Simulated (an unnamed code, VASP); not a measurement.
# Pd: VASP beside the unnamed code

The input INCAR:

```
SYSTEM = Pd
  ALGO = Normal
  EDIFF = 1E-6
  ENCUT = 520
  GGA = PS
  ISIF = 2
  ISMEAR = 0
  LASPH = .True.
  LCHARG = .True.
  LELF = .True.
  LREAL = .False.
  LVHAR = .True.
  LWAVE = .False.
  NBANDS = 22
  NELM = 100
  PREC = Accurate
  SIGMA = 0.1
```

The input KPOINTS:

```
k-points
0
Gamma
  6 6 4
  0 0 0
```

Contents of POSCAR:

```
Pd
1.0
    3.6038394014      0.0000000000      0.0000000000
   -1.8019197007      3.1210164728      0.0000000000
    0.0000000000      0.0000000000      4.0886764389
Pd
3
Direct
    0.2254000000      0.0000000000      0.3333333333
    0.0000000000      0.2254000000      0.6666666667
    0.7746000000      0.7746000000      0.0000000000
```

Input for the unnamed code:

```yaml
crystal:
  lattice:
    - [3.6038394014, 0.0, 0.0]
    - [-1.8019197007, 3.1210164728, 0.0]
    - [0.0, 0.0, 4.0886764389]
  atoms:
    - { symbol: Pd, position: [0.2254, 0.0, 0.3333333333] }
    - { symbol: Pd, position: [0.0, 0.2254, 0.6666666667] }
    - { symbol: Pd, position: [0.7746, 0.7746, 0.0] }
basis:
  ecutwfc: 420
kpoints:
  mp_grid: { grid: [6, 6, 4] }
hamiltonian:
  xc: pbesol
scf:
  occupations: { method: gaussian, width: 0.1 }
  lower_state_search: "off"
output:
  forces: true
  stress: true
  eigenvalues: true
```

Alike in both runs: task single point; functional PBEsol; k mesh 6 × 6 × 4; occupations gaussian, width 0.1 eV; no spin polarisation.

|  | VASP | unnamed code |
| --- | --- | --- |
| version | VASP 6.6.1 | unnamed code |
| potentials or method | VASP PAW PBE potentials, release 64 (Pd) | scalar-relativistic, plane waves, PAW |
| plane-wave cutoff (eV) | 520 | 420 |
| valence electrons in the cell | 30 | 54 |

|  | VASP | unnamed code | unnamed code less VASP |
| --- | --- | --- | --- |
| gap on the k mesh at the Fermi level (eV) | none | none | - |
| rms of the force components (eV/Å) | 9.910 | 11.588 | +1.6779 |

Atom by atom the forces differ by 1.678 eV/Å (rms over components). A gap of «none» marks a metal or a gap that the smearing closes. With one functional, cell and mesh, what is left measures potentials, basis and numerics. The two sets of potentials don't hold the same shells in valence.

Caveats: the k mesh is coarse (spacing up to 0.38 Å⁻¹), so the values aren't converged; the PAW data sets were made with another functional, which shifts forces and pressure a little (VASP).
